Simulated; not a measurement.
**Equation of state of aluminium, dhcp**

Computed with an electronic-structure code, DFT, BLYP, plane waves (420 eV) with PAW, scalar-relativistic. (PAW data from PBE, frozen cores regenerated.)

The cell is scaled uniformly from the relaxed one, with fractional coordinates and shape fixed. Energies are extrapolated to zero smearing, pressures are those at the given smearing. Magnetic state: spin not included.

| V (Å³/atom) | E − E₀ (meV/atom) | P (GPa) |
| --- | --- | --- |
| 15.408 | 56.1 | 9.86 |
| 16.109 | 22.7 | 5.76 |
| 16.809 | 5.1 | 2.55 |
| 17.509 | 0.0 | 0.06 |
| 18.210 | 4.4 | -1.87 |
| 18.910 | 16.2 | -3.33 |
| 19.610 | 33.5 | -4.44 |

Problem. Fit a third-order Birch-Murnaghan equation.

Solution. V₀ = 17.51 Å³/atom, B₀ = 54 GPa, B₀′ = 5.5.

Cost: 7 timed runs behind this (BLYP equation of state; inputs of 4 atoms) needed 3.1 to 5.6 s of wall time each (median 3.9 s), on 2 threads of Arm Neoverse N1. The hosts were shared with other jobs. The program was a development build.
